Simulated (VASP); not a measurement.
# Settings for Al: density of states at the Fermi level

Al, Fm-3m (no. 225), 1 atom in the cell. PBE, density of states on a second, denser mesh; PAW potentials Al (PBE set). VASP 6.6.1.

Wanted: states at the Fermi level within 5 %; Fermi level on the dense mesh within 0.02 eV.

States at the Fermi level: still moves by 1.6 % in the last step of the KSPACING_OPT series, so the true value can lie outside the tolerance.

POSCAR:
```
Al
1.0
    0.0000000000      2.0248050000      2.0248050000
    2.0248050000      0.0000000000      2.0248050000
    2.0248050000      2.0248050000      0.0000000000
Al
1
Direct
    0.0000000000      0.0000000000      0.0000000000
```

The series start from KSPACING_OPT: 0.14; k mesh: 10 × 10 × 10; Cutoff ENCUT (eV): 400; NEDOS: 3001; KPOINTS_OPT_MODE: 1. Each series keeps the choices made before it, and each single choice may use up half of a tolerance.

## KSPACING_OPT

| KSPACING_OPT | States at the Fermi level (states/eV/atom) | Fermi level on the dense mesh (eV) |
|---|---|---|
| 0.4 | 0.3192 | 7.999 |
| 0.28 | 0.3491 | 7.991 |
| 0.2 | 0.3651 | 7.967 |
| 0.14 | 0.3903 | 7.972 |
| 0.1 | 0.3946 | 7.954 |
| 0.075 | 0.3996 | 7.953 |
| 0.06 (reference) | 0.4061 | 7.949 |

Chosen: 0.075, the loosest value from which every tighter one stays within half of the tolerance.

## k mesh

| k mesh | States at the Fermi level (states/eV/atom) | Fermi level on the dense mesh (eV) | Time (s) |
|---|---|---|---|
| 5 × 5 × 5 | 0.3995 | 7.952 | 17 |
| 6 × 6 × 6 | 0.3996 | 7.954 | 18 |
| 8 × 8 × 8 | 0.3996 | 7.955 | 18 |
| 10 × 10 × 10 | 0.3996 | 7.953 | 18 |
| 13 × 13 × 13 (reference) | 0.3996 | 7.954 | 21 |

Chosen: 5 × 5 × 5.

## Cutoff ENCUT (eV)

| Cutoff ENCUT (eV) | States at the Fermi level (states/eV/atom) | Fermi level on the dense mesh (eV) | Time (s) |
|---|---|---|---|
| 250 | 0.399 | 7.961 | 7.6 |
| 300 | 0.3994 | 7.955 | 8.3 |
| 350 | 0.3994 | 7.953 | 15 |
| 400 | 0.3995 | 7.952 | 17 |
| 500 | 0.3995 | 7.952 | 19 |
| 600 | 0.3995 | 7.951 | 20 |
| 750 (reference) | 0.3995 | 7.951 | 38 |

Chosen: 250.

## NEDOS

| NEDOS | States at the Fermi level (states/eV/atom) | Fermi level on the dense mesh (eV) | Time (s) |
|---|---|---|---|
| 301 | 0.3972 | 7.960 | 8.0 |
| 1001 | 0.3988 | 7.961 | 8.1 |
| 3001 | 0.399 | 7.961 | 7.6 |
| 9001 (reference) | 0.399 | 7.961 | 8.7 |

Chosen: 301.

## KPOINTS_OPT_MODE

| KPOINTS_OPT_MODE | States at the Fermi level (states/eV/atom) | Fermi level on the dense mesh (eV) | Time (s) |
|---|---|---|---|
| 1 | 0.3972 | 7.960 | 8.0 |
| 2 | 0.3972 | 7.960 | 16 |

Chosen: 1; no other choice that stays within half of the tolerance saves 30 % of the time.

## All choices together

| Input | States at the Fermi level (states/eV/atom) | Fermi level on the dense mesh (eV) | Time (s) |
|---|---|---|---|
| program defaults, k points 0.5 per Å apart (naive) | 0.1935 | 8.296 | 0.9 |
| chosen settings | 0.3972 | 7.960 | 8.0 |
| reference settings throughout | 0.4062 | 7.950 | 90 |

The tolerance is met.

## The input

INCAR:
```
SYSTEM = Al
PREC     = Accurate       ! precision mode
ENCUT    = 250            ! plane-wave cutoff, eV
EDIFF    = 1E-6           ! SCF threshold, eV
ISMEAR   = -5             ! smearing method
SIGMA    = 0.05           ! smearing width, eV
LASPH    = .TRUE.         ! aspherical terms in the spheres
LREAL    = .FALSE.        ! projectors in reciprocal space
ALGO     = Normal         ! electronic algorithm
NELM     = 120            ! most SCF steps
LWAVE    = .FALSE.        ! write WAVECAR
LCHARG   = .FALSE.        ! write CHGCAR
NBANDS   = 10             ! bands
KPAR     = 2            
GGA      = PE             ! functional
NEDOS    = 301            ! points of the DOS
KSPACING_OPT= 0.075        
KPOINTS_OPT_MODE= 1             
```

KPOINTS:
```
Automatic mesh
0
Gamma
  5 5 5
  0 0 0
```

Commands:
```
cat potpaw_PBE.64/Al/POTCAR > POTCAR
mpirun -np 2 vasp_std > vasp.out
```

The chosen input took VASP 6.6.1 8.0 s on 2 cores (Intel Xeon Platinum 8559C (Emerald Rapids)), a shared host.

## An input that fails: no diagonalisation on the second mesh

It runs to its end, but against the unchanged starting input it is off by 43 % in the states at the Fermi level, 12.845 eV in the Fermi level on the dense mesh.

Changes against the starting input:
```
- KPOINTS_OPT_MODE = 1
+ KPOINTS_OPT_MODE = 0
```
